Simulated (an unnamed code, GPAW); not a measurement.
# A Sn chain with a Ti atom on top of one atom: relaxation, then transmission at several levels, part 2 of 4

How well does a Sn chain with a Ti atom on top of one atom conduct once its atoms have relaxed, and how much do cheaper levels lose?

GPAW 26.7.0 and the unnamed code; unnamed-code plane waves; relaxation of the junction with the lead ends held; PAW set soft_1 (the session's first sound run).

So far. Step 2 (Relaxing the atoms): The relaxation lowered the energy of the cell by 2.48 eV.

### 3. Plane waves, PBE

A plane-wave run comes first: its basis does not favour the atoms, so it serves as the reference for the orbital bases.

This step: unnamed-code plane waves; Landauer transmission by layers, zero bias; PAW set soft_1 (unnamed code).

Contents of input.yaml:

```yaml
crystal:
  lattice:
    - [9.0, 0.0, 0.0]
    - [0.0, 9.0, 0.0]
    - [0.0, 0.0, 35.75]
  atoms:
    - { symbol: Sn, position: [0.5, 0.5, 0.0384615385] }
    - { symbol: Sn, position: [0.5, 0.5, 0.1153846154] }
    - { symbol: Sn, position: [0.5, 0.5, 0.1923076923] }
    - { symbol: Sn, position: [0.5, 0.5, 0.2692307692] }
    - { symbol: Sn, position: [0.5230549084, 0.5177713405, 0.3537287188] }
    - { symbol: Sn, position: [0.5173240275, 0.5162883075, 0.4356325724] }
    - { symbol: Sn, position: [0.3646931942, 0.4099737566, 0.5096076486] }
    - { symbol: Ti, position: [0.6073311304, 0.5846551768, 0.505487099] }
    - { symbol: Sn, position: [0.5402487253, 0.5316398491, 0.5772086989] }
    - { symbol: Sn, position: [0.4230008519, 0.4553008913, 0.6517064685] }
    - { symbol: Sn, position: [0.5, 0.5, 0.7307692308] }
    - { symbol: Sn, position: [0.5, 0.5, 0.8076923077] }
    - { symbol: Sn, position: [0.5, 0.5, 0.8846153846] }
    - { symbol: Sn, position: [0.5, 0.5, 0.9615384615] }
kpoints:
  mp_grid: { grid: [1, 1, 2] }
hamiltonian:
  xc: pbe
  pseudopotentials: { kind: paw, paw: { folder: soft_1 } }
scf:
  occupations: { method: fermi_dirac, width: 0.1 }
output:
  transmission:
    leads: [[0, 1]]
    e_range: [-2, 2]
    de: 0.025
    kmesh: [1, 1]
    reduced_basis: true
  write_potential: true
  write_density: true
  volumetric_format: npy
```

Run with:

```console
> dft run input.yaml --threads 4 --pin off --max-ram 8192MiB --backend cpu --events-out ev --progress --plain --runs-dir out
```

Numbers of over 12 decimals in the logs are rounded to 6 here.

What it wrote:

```text
[...]
Crystal: 14 atoms, lattice volume = 2895.750 Å³
Basis set: ecut = 420 eV, 56539 PW (Γ)
Bands: 117, of which v1, the nominal top of the filled ones, is band 97 counted from 1 (96 counted from 0)
Symmetry: 1 space group operations
[...]
k-points: 2
[...]
SCF iter   1: F=—  HF=-80799.672003 eV  |F-HF|=—  |Δ(HF+E_count)|=         —  Δρ=2.40e-2  dr2=6.34e1  ethr=3.10e-3  ⟨swp⟩=6.0  Hψ=882  notcnv=0
[...]
SCF iter  11: F=-80796.769423 eV  HF=-80796.769423 eV  |F-HF|=8.28e-9  |Δ(HF+E_count)|=   5.05e-8  Δρ=1.22e-6  dr2=6.79e-8  ethr=5.15e-11  ⟨swp⟩=8.0  Hψ=916  notcnv=0
SCF 1 converged in 11 iterations: F = -80796.769423 eV  dr2 = 6.79e-8
[...]
transmission: 45 of 270 steps passed
transmission: 90 of 270 steps passed
[...]
transmission: 270 of 270 steps passed
WARN: The output density's exchange-correlation potential varies sharply where the density is thin. Do not read a vacuum level from v_tot or v_xc, or from such a field of the output density. On a cell that repeats whose density bears no net charge and no dipole along the vacuum's axis use v_es (v_loc + v_h of the components); under efield.dipole_correction with no amplitude use v_es + v_field, which holds any externa [...]
SCF converged after 11 iterations
Free energy (F): -80796.769423 eV
[...]
Internal energy: -80796.217991 eV  (E = F + TS)
E sigma→0 (E₀):  -80796.493707 eV
Entropy (-TS):   -0.551432 eV (-39.388 meV/atom)
Fermi energy:    -2.371701 eV
[...]
--- Band table (eV) ---
  k-point 0: bands = [... 93 lower, -2.7483, -2.7199, -2.4132, -2.3670, -2.3219, -2.1969, -2.0343, -1.9985, ... 16 higher]
  k-point 1: bands = [... 93 lower, -2.7907, -2.6474, -2.5819, -2.4990, -2.4590, -2.0774, -2.0216, -1.9209, ... 16 higher]
--- Transmission ---
  basis      : 717 plane waves across, 45 finite elements along
  points     : 1, standing for a mesh of 1 x 1
  filling    : by the input's occupations and mesh, since the crystals that have channels conduct as metals do. If one of these is a semiconductor, that mesh has misplaced its level
  energies   : 161 from -2.000000 to 2.000000 eV about the Fermi level, 0.025000 eV apart; the leads are filled to 0.000000 eV, and channels, transmission and decay are at 0.000000 eV
  crystal 0  : Sn1, at the sites [0, 1], period 2.7500 Å, over 22.00 Å; its Hamiltonian steps by up to 11.6 meV
    offset         : up to 0.0000 Å between an atom of the period and one for which it stands
    filled         : 7.2 meV over the level at which it is neutral
    channels       : 3.000000e0 a spin
    conductance    : 2.8697e14 S/m² at 300 K; may be off by some 0.0 % by where its bands' edges are placed, 0.0 % from the distance to neutral
  junction   : crystal 0 to crystal 0, 0.70 to 33.70 Å
    transmission   : 1.103970e0 a spin
    error estimate : 1.484791e-4 a spin from the reduction of the transverse basis, at the most 1.689421e-3 at -0.675000 eV
    conductance    : 1.0567e14 S/m² at 300 K (1.0567e14 on every other energy)
    error estimate : 0.0 % from the energy spacing and 0.0 % from band edges of the leads and from resonances (wavevectors taken as independent; lower de), 0.0 % from the reduction of the transverse basis, 3.5 % from the steps of its leads' Hamiltonians or their offsets (lay more layers), 1.1 % from the distance to neutral
    resistance     : 5.9788e-3 Ω µm² beyond half of each lead's own
```

It took 2.4 min on 4 threads of Arm Neoverse V1, shared host; peak memory 3.6 GiB; 6.4 min of CPU time.

This step gave:

```
free energy                                             : -80796.7694 eV
lead level                                              : 0 eV from the Fermi level
transmission at the Fermi level (one spin)              : 1.104
open channels of the lead at the Fermi level (one spin) : 3
step of the potential along the lead                    : 11.6 meV
offset of the lead                                      : 0 Å
filling of the lead less its bulk value, in size        : 7.2 meV
conductance                                             : 1.105 G₀
```

One spin. Transmission, zone mean against energy, zero at the Fermi level:

```csv
energy (eV),"transmission, zone mean"
-2.000,0.146
-1.900,0.190
-1.800,0.235
-1.700,0.266
-1.675,0.268
-1.600,0.250
-1.500,0.146
-1.400,0.0137
-1.300,0.0353
-1.200,0.163
-1.100,0.290
-1.000,0.397
-0.900,0.496
-0.800,0.819
-0.700,1.37
-0.625,1.95
-0.600,1.82
-0.500,1.40
-0.400,0.668
-0.300,0.621
-0.200,0.786
-0.100,0.940
0.000,1.10
0.100,1.27
0.200,1.43
0.300,1.56
0.400,1.67
0.475,1.79
0.500,1.44
0.600,1.75
0.700,1.94
0.800,2.17
0.850,2.24
0.900,2.20
1.000,1.75
1.100,1.07
1.200,0.734
1.300,0.642
1.400,0.628
1.500,0.693
1.600,0.688
1.700,0.721
1.800,0.719
1.900,0.694
2.000,1.13
```

One spin. The open channels, zone mean by energy, zero at the Fermi level:

```
energy (eV)  open channels, zone mean
     -2.000                         1
     -1.900                         1
     -1.800                         1
     -1.700                         1
     -1.600                         1
     -1.500                         1
     -1.400                         1
     -1.300                         1
     -1.200                         1
     -1.100                         1
     -1.000                         1
     -0.900                         1
     -0.800                         3
     -0.700                         3
     -0.600                         3
     -0.500                         3
     -0.400                         3
     -0.300                         3
     -0.200                         3
     -0.100                         3
      0.000                         3
      0.100                         3
      0.200                         3
      0.300                         3
      0.400                         3
      0.500                         3
      0.600                         3
      0.700                         3
      0.800                         3
      0.900                         3
      1.000                         3
      1.100                         3
      1.200                         3
      1.300                         3
      1.400                         3
      1.500                         3
      1.600                         3
      1.700                         3
      1.800                         3
      1.900                         3
      2.000                         3
```

Crystal 0, spin -, k parallel (0, 0); distinct values, listed up to 1.5 1/Å. The Im kz of the slowest decaying states by energy, zero at the Fermi level:

```
energy (eV)  decay 1 (Å⁻¹)  decay 2 (Å⁻¹)  decay 3 (Å⁻¹)  decay 4 (Å⁻¹)
     -2.000          0.514          0.514           1.19           1.31
     -1.800          0.469          0.469           1.17           1.29
     -1.600          0.419          0.420           1.15           1.27
     -1.400          0.362          0.362           1.12           1.25
     -1.200          0.293          0.294           1.10           1.22
     -1.000          0.201          0.201           1.07           1.20
     -0.800           1.05           1.18           1.26           1.26
     -0.600           1.02           1.16           1.24           1.24
     -0.400          0.996           1.13           1.22           1.22
     -0.200          0.968           1.11           1.20           1.21
      0.000          0.940           1.08           1.18           1.19
      0.200          0.911           1.06           1.16           1.16
      0.400          0.881           1.03           1.14           1.14
      0.600          0.850           1.01           1.12           1.12
      0.800          0.818          0.982           1.09           1.10
      1.000          0.784          0.954           1.07           1.08
      1.200          0.749          0.926           1.04           1.05
      1.400          0.712          0.897           1.02           1.03
      1.600          0.674          0.866          0.991           1.01
      1.800          0.632          0.835          0.963          0.982
      2.000          0.588          0.803          0.934          0.957
```

Crystal 0, spin -, k parallel (0, 0). The Re kz of states that move upwards by energy, zero at the Fermi level:

```csv
energy (eV),channel 1 (Å⁻¹),channel 2 (Å⁻¹),channel 3 (Å⁻¹)
-2.000,-1.06,-,-
-1.800,-1.04,-,-
-1.600,-1.02,-,-
-1.400,-1.00,-,-
-1.200,-0.982,-,-
-1.000,-0.964,-,-
-0.800,-0.947,0.0749,0.0753
-0.600,-0.929,0.229,0.229
-0.400,-0.912,0.315,0.315
-0.200,-0.895,0.383,0.384
0.000,-0.879,0.442,0.442
0.200,-0.862,0.494,0.494
0.400,-0.846,0.542,0.542
0.600,-0.830,0.586,0.586
0.800,-0.814,0.628,0.628
1.000,-0.798,0.668,0.668
1.200,-0.783,0.706,0.706
1.400,-0.767,0.743,0.743
1.600,-0.752,0.779,0.779
1.800,-0.737,0.815,0.815
2.000,-0.722,0.850,0.850
```

The electrostatic potential energy of an electron (with the applied field's), less the Fermi level, planar mean oscillates, so the rows of the table below give means over windows of 2.83 Å about each position, cut where the curve ends. Its maxima inside the range that stand out by 2 % of the span (Å: eV): 2.7: 4.11, 5.5: 4.11, 8.2: 4.10, 11.2: 4.06, 14.2: 3.97, 16.7: 3.42, 19.5: 3.38, 21.9: 3.75, 24.7: 3.98, 27.6: 4.08, 30.2: 4.11, 33.1: 4.11. Its minima: 1.8: 2.99, 4.5: 2.97, 6.6: 2.98, 10.0: 2.88, 13.0: 2.72, 15.9: 2.70, 18.0: 0.628, 20.3: 2.69, 22.9: 2.68, 25.8: 2.86, 28.5: 2.98, 31.3: 2.97, 34.7: 2.99.

Electrostatic potential energy of an electron (with the applied field's), less the Fermi level, planar mean against z; means over each step:

```
z (Å)  electrostatic potential energy of an electron (with the applied field's), less the Fermi level, planar mean (eV)
 1.42                                                                                                              3.47
 4.25                                                                                                              3.45
 7.08                                                                                                              3.46
 9.91                                                                                                              3.38
12.73                                                                                                              3.24
15.57                                                                                                              3.15
18.39                                                                                                              1.94
21.23                                                                                                              3.11
24.05                                                                                                              3.25
26.88                                                                                                              3.36
29.71                                                                                                              3.43
32.55                                                                                                              3.42
35.38                                                                                                              3.28
```

The valence density, planar mean oscillates, so the rows of the table below give means over windows of 2.83 Å about each position, cut where the curve ends. Its maxima inside the range that stand out by 2 % of the span (Å: e/Å³): 1.3: 0.154, 4.2: 0.153, 6.9: 0.154, 9.7: 0.153, 12.7: 0.154, 15.6: 0.154, 18.2: 0.289, 20.7: 0.153, 23.2: 0.153, 26.1: 0.153, 28.9: 0.154, 31.6: 0.154, 34.4: 0.154. Its minima: 2.7: 0.0163, 5.5: 0.0162, 8.2: 0.0165, 11.2: 0.0120, 14.2: 0.0137, 16.8: 0.0253, 19.5: 0.0287, 22.0: 0.0172, 24.7: 0.0149, 27.6: 0.0165, 30.2: 0.0162, 33.1: 0.0162.

The valence density, planar mean by z; means over each step:

```
z (Å)  valence density, planar mean (e/Å³)
 1.42                               0.0616
 4.25                               0.0615
 7.08                               0.0617
 9.91                               0.0605
12.73                               0.0602
15.57                               0.0637
18.39                                0.113
21.23                               0.0641
24.05                               0.0612
26.88                               0.0626
29.71                               0.0629
32.55                               0.0634
35.38                               0.0840
```

T at the Fermi level is 1.10 of 3 open channels a spin.

[end of part 2 of 4]

[Logs are printed without paths, hosts, clocks, repeated set-up lines and the standing remarks that a program may print on its own settings, such as how far it seeks lower states.]

[Hosts, paths, dates, database ids (printed as entryN), source tags and the programs' standing remarks are cut or masked in the printed files.]
